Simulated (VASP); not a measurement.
# CdS: convergence, band structure

CdS, P3m1 (no. 156), 2 atoms in the cell. PBEsol; PAW potentials Cd, S (PBE set). VASP 6.6.1.

Wanted: band energies at the path's corners within 0.006 eV; smallest gap over path and mesh within 0.003 eV.

What the run is for: bands; Route: KPOINTS_OPT.

Band energies at the path's corners: the two highest filled and two next bands alone, counted from the valence top.

POSCAR:
```
CdS
1.0
    4.2611695877      0.0000000000      0.0000000000
   -2.1305847939      3.6902811128      0.0000000000
    0.0000000000      0.0000000000      5.8041729400
Cd S
1 1
Direct
    0.0000000000      0.0000000000      0.4426919200
    0.6666666667      0.3333333333      0.4343080800
```

The series start from Plane-wave cutoff (eV): 320; k-point mesh: 5 × 5 × 3; Electronic threshold (eV): 1e-6; Precision mode (PREC): Accurate; Bands in all (NBANDS): 21; Aspherical gradient terms in the spheres (LASPH): yes. Each series keeps the choices made before it, and each single choice may use up half of a tolerance.

## Plane-wave cutoff (eV)

| Plane-wave cutoff (eV) | Band energies at the path's corners, largest deviation (eV) | Smallest gap over path and mesh (eV) | Time (s) |
|---|---|---|---|
| 220 | 0.0261 | 1.4097 | 17 |
| 280 | 0.0072 | 1.4072 | 20 |
| 320 | 0.0065 | 1.4081 | 41 |
| 360 | 0.0042 | 1.4104 | 35 |
| 440 | 0.0007 | 1.4134 | 54 |
| 550 (reference) | 0.0000 | 1.4140 | 66 |

Chosen: 440, the loosest value from which every tighter one stays within half of the tolerance.

## k-point mesh

| k-point mesh | Band energies at the path's corners, largest deviation (eV) | Smallest gap over path and mesh (eV) | Time (s) |
|---|---|---|---|
| 2 × 2 × 2 | 0.2426 | 1.2586 | 44 |
| 3 × 3 × 2 | 0.0652 | 1.3758 | 45 |
| 4 × 4 × 3 | 0.0232 | 1.4039 | 46 |
| 5 × 5 × 3 | 0.0089 | 1.4134 | 54 |
| 6 × 6 × 4 | 0.0035 | 1.4170 | 61 |
| 8 × 8 × 5 (reference) | 0.0000 | 1.4193 | 66 |

Chosen: 8 × 8 × 5; the next looser run is off by more than half of the tolerance, so convergence isn't shown beyond this value.

## Electronic threshold (eV)

| Electronic threshold (eV) | Band energies at the path's corners, largest deviation (eV) | Smallest gap over path and mesh (eV) | Time (s) |
|---|---|---|---|
| 0.001 | 0.0242 | 1.4088 | 32 |
| 0.0001 | 0.0013 | 1.4178 | 39 |
| 1e-5 | 0.0013 | 1.4178 | 41 |
| 1e-6 | 0.0002 | 1.4193 | 44 |
| 1e-7 (reference) | 0.0000 | 1.4194 | 52 |

Chosen: 1e-6.

## Precision mode (PREC)

| Precision mode (PREC) | Band energies at the path's corners, largest deviation (eV) | Smallest gap over path and mesh (eV) | Time (s) |
|---|---|---|---|
| SingleN | 0.1191 | 1.4066 | 21 |
| Normal | 0.0001 | 1.4193 | 22 |
| Accurate (reference) | 0.0000 | 1.4193 | 44 |

Chosen: Normal.

## Bands in all (NBANDS)

| Bands in all (NBANDS) | Band energies at the path's corners, largest deviation (eV) | Smallest gap over path and mesh (eV) | Time (s) |
|---|---|---|---|
| 11 | 0.0001 | 1.4195 | 13 |
| 12 | 0.0002 | 1.4192 | 14 |
| 13 | 0.0001 | 1.4193 | 14 |
| 15 | 0.0001 | 1.4193 | 17 |
| 21 | 0.0002 | 1.4193 | 22 |
| 31 (reference) | 0.0000 | 1.4194 | 33 |

Chosen: 11.

## Aspherical gradient terms in the spheres (LASPH)

| Aspherical gradient terms in the spheres (LASPH) | Band energies at the path's corners, largest deviation (eV) | Smallest gap over path and mesh (eV) | Time (s) |
|---|---|---|---|
| yes | 0.0000 | 1.4195 | 13 |
| no | 0.0063 | 1.4205 | 12 |

Chosen: yes; no other choice that stays within half of the tolerance saves 30 % of the time.

## All choices together

| Input | Band energies at the path's corners, largest deviation (eV) | Smallest gap over path and mesh (eV) |
|---|---|---|
| the program's defaults (naive) | 0.0280 | 1.3905 |
| chosen settings | 0.0006 | 1.4195 |
| reference settings throughout | 0.0000 | 1.4201 |

The chosen settings stay within the tolerance of the reference run, but the reference itself isn't shown to be converged in: k-point mesh.

## The input

INCAR:
```
GGA      = PS             # functional
ISMEAR   = 0              # smearing method
SIGMA    = 0.03           # smearing width, eV
LWAVE    = F              # write WAVECAR
LCHARG   = F              # write CHGCAR
NBANDS   = 11             # bands
PREC     = Normal         # precision mode
LASPH    = T              # aspherical terms in the spheres
LREAL    = F              # projectors in reciprocal space
ALGO     = Normal         # electronic algorithm
EDIFF    = 1E-6           # SCF threshold, eV
NELM     = 120            # most SCF steps
GGA_COMPAT= F            
ENCUT    = 440            # plane-wave cutoff, eV
EFERMI   = MIDGAP        
```

KPOINTS:
```
Automatic mesh
0
Gamma
  8 8 5
  0 0 0
```

KPOINTS_OPT:
```
path GMKGALHA,LM,KH
5
line-mode
reciprocal
 0.0000000000  0.0000000000  0.0000000000  G
 0.5000000000  0.0000000000  0.0000000000  M

 0.5000000000  0.0000000000  0.0000000000  M
 0.3333333333  0.3333333333  0.0000000000  K

 0.3333333333  0.3333333333  0.0000000000  K
 0.0000000000  0.0000000000  0.0000000000  G

 0.0000000000  0.0000000000  0.0000000000  G
 0.0000000000  0.0000000000  0.5000000000  A

 0.0000000000  0.0000000000  0.5000000000  A
 0.5000000000  0.0000000000  0.5000000000  L

 0.5000000000  0.0000000000  0.5000000000  L
 0.3333333333  0.3333333333  0.5000000000  H

 0.3333333333  0.3333333333  0.5000000000  H
 0.0000000000  0.0000000000  0.5000000000  A

 0.5000000000  0.0000000000  0.5000000000  L
 0.5000000000  0.0000000000  0.0000000000  M

 0.3333333333  0.3333333333  0.0000000000  K
 0.3333333333  0.3333333333  0.5000000000  H
```

Commands:
```
cat potpaw_PBE.64/Cd/POTCAR potpaw_PBE.64/S/POTCAR > POTCAR
mpirun -np 1 vasp_std > vasp.out
```

Limits: PBEsol gaps are mostly well below measured ones; 5 points a segment give these numbers, but are too few to draw the bands.

The chosen input took VASP 6.6.1 13 s on 1 core (Intel Xeon Platinum 8488C (Sapphire Rapids)), a shared host.

## An input that fails: damping step far too long

It ends without the result that was asked for.

Changes against the starting input:
```
- ALGO = Normal
- NELM = 120
+ ALGO = Damped
+ NELM = 80
+ TIME = 4.0
```
